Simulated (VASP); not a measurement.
**Input and output of a VASP PBE single-point calculation on Mg2Ge (strained antifluorite)**

INCAR

```
ENCUT = 520
PREC = Accurate
LREAL = .FALSE.
EDIFF = 1E-7
LWAVE = .FALSE.
ISMEAR = -1
LASPH = .TRUE.
GGA = PE
SIGMA = 0.02
LCHARG = .FALSE.
IBRION = -1
NSW = 0
ISIF = 2
NELM = 120
NBANDS = 16
```

KPOINTS

```
KPOINTS created by Atomic Simulation Environment
0
Gamma
8 8 8
0 0 0
```

KPOINTS_OPT

```
special points
7
Reciprocal
0.0000000000 0.0000000000 0.0000000000 1
0.5000000000 0.0000000000 0.5000000000 1
0.6250000000 0.2500000000 0.6250000000 1
0.3750000000 0.3750000000 0.7500000000 1
0.5000000000 0.5000000000 0.5000000000 1
0.5000000000 0.2500000000 0.7500000000 1
0.5000000000 0.5000000000 0.0000000000 1
```

POSCAR

```
Ge Mg
 1.0000000000000000
     0.0000000000000000    3.1831012374999998    3.1194392128000001
     3.1831012374999998    0.0000000000000000    3.1194392128000001
     3.1831012374999998    3.1831012374999998    0.0000000000000000
 Ge  Mg
   1   2
Cartesian
  0.0000000000000000  0.0000000000000000  0.0000000000000000
  1.5915506187499997  1.5915506187499997  1.5597196064000001
  4.7746518562499993  4.7746518562499993  4.6791588192000013
```

VASP ran with the recommended PBE PAW datasets (18 valence electrons in the cell).

Command

```
mpirun -np 1 vasp_std
```

From OUTCAR

```
k-points           NKPTS =     59   k-points in BZ     NKDIM =     59   number of bands    NBANDS=     16

   NELECT =      18.0000    total number of electrons

   dimension x,y,z NGX =    36 NGY =   36 NGZ =   36
   dimension x,y,z NGXF=    72 NGYF=   72 NGZF=   72

  energy-cutoff  :      520.00
  volume of cell :       63.21
      direct lattice vectors                 reciprocal lattice vectors
     0.000000000  3.183101237  3.119439213    -0.157079515  0.157079515  0.160285220
     3.183101237  0.000000000  3.119439213     0.157079515 -0.157079515  0.160285220
     3.183101237  3.183101237  0.000000000     0.157079515  0.157079515 -0.160285220

 k-points in reciprocal lattice and weights: KPOINTS created by Atomic Simulation Env
   0.00000000  0.00000000  0.00000000       0.002
   0.12500000 -0.00000000  0.00000000       0.016
   0.25000000 -0.00000000  0.00000000       0.016
   0.37500000  0.00000000  0.00000000       0.016
   0.50000000 -0.00000000  0.00000000       0.008
   0.12500000  0.12500000  0.00000000       0.004
   0.25000000  0.12500000  0.00000000       0.016
   0.37500000  0.12500000  0.00000000       0.016
   ...

 E-fermi :   3.7620

 k-point     1 :       0.0000    0.0000    0.0000
  band No.  band energies     occupation
      1     -19.9845      2.00000
      2     -19.9812      2.00000
      3     -19.9812      2.00000
      4     -19.9648      2.00000
      5     -19.9610      2.00000
      6      -6.1700      2.00000
      7       3.6703      1.97980
      8       3.6703      1.97979
      9       3.7597      1.05818
     10       4.8991      0.00000
     11       6.5047      0.00000
     12       6.6239      0.00000
     13       6.6239      0.00000
     14       9.7283      0.00000
     15       9.9871      0.00000
     16      10.1143      0.00000

 k-point     2 :       0.1250   -0.0000    0.0000
  band No.  band energies     occupation
      1     -19.9843      2.00000
      2     -19.9811      2.00000
      3     -19.9810      2.00000
      4     -19.9648      2.00000
      5     -19.9609      2.00000
      6      -6.0364      2.00000
      7       2.3567      2.00000
      8       3.5035      2.00000
      9       3.5784      1.99979
     10       5.4721      0.00000
     11       6.8185      0.00000
     12       6.8972      0.00000
     13       7.1150      0.00000
     14       8.9591      0.00000
     15       9.1517      0.00000
     16      10.3588      0.00000

 k-point     3 :       0.2500   -0.0000    0.0000
  band No.  band energies     occupation
      1     -19.9841      2.00000
      2     -19.9808      2.00000
      3     -19.9805      2.00000
      4     -19.9647      2.00000
      5     -19.9609      2.00000
      6      -5.6617      2.00000
      7       0.6640      2.00000
      8       3.1970      2.00000
      9       3.3010      2.00000
     10       5.2159      0.00000
     11       6.9727      0.00000
     12       7.0510      0.00000
     13       8.6172      0.00000
     14       9.0249      0.00000
     15       9.0505      0.00000
     16       9.7756      0.00000

 k-point     4 :       0.3750    0.0000    0.0000
  band No.  band energies     occupation
      1     -19.9838      2.00000
      2     -19.9806      2.00000
      3     -19.9801      2.00000
      4     -19.9645      2.00000
      5     -19.9608      2.00000
      6      -5.1640      2.00000
      7      -0.6767      2.00000
      8       2.9665      2.00000
      9       3.0962      2.00000
     10       4.9216      0.00000
     11       6.5943      0.00000
     12       6.7383      0.00000
     13       8.7834      0.00000
     14      10.2487      0.00000
     15      10.4162      0.00000
     16      10.9392      0.00000

 k-point     5 :       0.5000   -0.0000    0.0000
  band No.  band energies     occupation
      1     -19.9837      2.00000
      2     -19.9805      2.00000
      3     -19.9799      2.00000
      4     -19.9645      2.00000
      5     -19.9608      2.00000
      6      -4.8874      2.00000
      7      -1.2405      2.00000
      8       2.8850      2.00000
      9       3.0248      2.00000
     10       4.8155      0.00000
     11       6.4256      0.00000
     12       6.5762      0.00000
     13       8.6110      0.00000
     14      11.7471      0.00000
     15      12.0158      0.00000
     16      12.3590      0.00000

 k-point     6 :       0.1250    0.1250    0.0000
  band No.  band energies     occupation
      1     -19.9846      2.00000
      2     -19.9808      2.00000
      3     -19.9808      2.00000
      4     -19.9646      2.00000
      5     -19.9611      2.00000
      6      -5.9875      2.00000
      7       2.5013      2.00000
      8       3.1390      2.00000
      9       3.1390      2.00000
     10       5.9267      0.00000
     11       6.1811      0.00000
     12       7.4214      0.00000
     13       7.4214      0.00000
     14       8.3246      0.00000
     15       9.9549      0.00000
     16      11.0756      0.00000

 k-point     7 :       0.2500    0.1250    0.0000
  band No.  band energies     occupation
      1     -19.9847      2.00000
      2     -19.9804      2.00000
      3     -19.9803      2.00000
      4     -19.9644      2.00000
      5     -19.9612      2.00000
      6      -5.6880      2.00000
      7       1.1643      2.00000
      8       2.7680      2.00000
      9       2.8598      2.00000
     10       5.7650      0.00000
     11       6.5080      0.00000
     12       7.2945      0.00000
     13       7.8360      0.00000
     14       9.1734      0.00000
     15       9.9432      0.00000
     16      10.7228      0.00000

 k-point     8 :       0.3750    0.1250    0.0000
  band No.  band energies     occupation
      1     -19.9844      2.00000
      2     -19.9802      2.00000
      3     -19.9799      2.00000
      4     -19.9643      2.00000
      5     -19.9611      2.00000
      6      -5.2184      2.00000
      7      -0.2190      2.00000
      8       2.4524      2.00000
      9       2.5709      2.00000
     10       5.4551      0.00000
     11       6.7788      0.00000
     12       7.4546      0.00000
     13       7.6598      0.00000
     14      10.0380      0.00000
     15      11.0685      0.00000
     16      11.2588      0.00000

 k-point     9 :       0.5000    0.1250    0.0000
  band No.  band energies     occupation
      1     -19.9840      2.00000
      2     -19.9802      2.00000
      3     -19.9797      2.00000
      4     -19.9643      2.00000
      5     -19.9610      2.00000
      6      -4.8332      2.00000
      7      -1.0440      2.00000
      8       2.1188      2.00000
      9       2.5955      2.00000
     10       5.3062      0.00000
     11       6.5539      0.00000
     12       7.0340      0.00000
     13       9.1353      0.00000
     14      10.0739      0.00000
     15      11.9143      0.00000
     16      12.3343      0.00000

 k-point    10 :      -0.3750    0.1250    0.0000
  band No.  band energies     occupation
      1     -19.9837      2.00000
      2     -19.9805      2.00000
      3     -19.9799      2.00000
      4     -19.9645      2.00000
      5     -19.9608      2.00000
      6      -4.9379      2.00000
      7      -0.8432      2.00000
      8       1.9761      2.00000
      9       2.8285      2.00000
     10       5.4449      0.00000
     11       6.5948      0.00000
     12       6.8907      0.00000
     13       9.4406      0.00000
     14       9.9971      0.00000
     15      10.8627      0.00000
     16      11.5959      0.00000

 k-point    11 :      -0.2500    0.1250    0.0000
  band No.  band energies     occupation
      1     -19.9837      2.00000
      2     -19.9809      2.00000
      3     -19.9803      2.00000
      4     -19.9647      2.00000
      5     -19.9608      2.00000
      6      -5.4017      2.00000
      7       0.2222      2.00000
      8       2.0995      2.00000
      9       3.1994      2.00000
     10       5.7789      0.00000
     11       6.9397      0.00000
     12       7.0569      0.00000
     13       8.2946      0.00000
     14       8.4315      0.00000
     15      10.8161      0.00000
     16      11.2367      0.00000

 k-point    12 :      -0.1250    0.1250    0.0000
  band No.  band energies     occupation
      1     -19.9839      2.00000
      2     -19.9811      2.00000
      3     -19.9808      2.00000
      4     -19.9648      2.00000
      5     -19.9608      2.00000
      6      -5.8252      2.00000
      7       1.5169      2.00000
      8       2.6548      2.00000
      9       3.5265      1.99998
     10       5.9582      0.00000
     11       6.9635      0.00000
     12       7.0186      0.00000
     13       7.6285      0.00000
     14       8.0360      0.00000
     15       9.5306      0.00000
     16      11.3521      0.00000

 ...

  Total        0.6902034      0.6902034      1.4109410      0.0000000      0.0000000      0.0000000
  in kB       17.4936422     17.4936422     35.7611933      0.0000000      0.0000000      0.0000000
  external PRESSURE =      23.5828259 kB  Pullay stress =       0.0000000 kB

 POSITION                                       TOTAL-FORCE (eV/Angst)
 -----------------------------------------------------------------------------------
      0.00000      0.00000      0.00000        -0.000000     -0.000000     -0.000000
      1.59155      1.59155      1.55972         0.000000      0.000000      0.000000
      4.77465      4.77465      4.67916        -0.000000     -0.000000     -0.000000
 -----------------------------------------------------------------------------------
    total drift:                               -0.000000      0.000000      0.000000

  FREE ENERGIE OF THE ION-ELECTRON SYSTEM (eV)
  ---------------------------------------------------
  free  energy   TOTEN  =        -8.3328858253 eV

  energy  without entropy=       -8.3327555413  energy(sigma->0) =       -8.33282068
```

```
gap between bands v and c : 0.00 eV
least direct gap          : 1.14 eV
pressure                  : 2.4 GPa
```

Band v is the last that the valence electrons fill when counted band by band, and c is the next.

The run took about 50 s on one core of a shared host (Intel Xeon Platinum 8488C) and held 0.25 GiB at most.
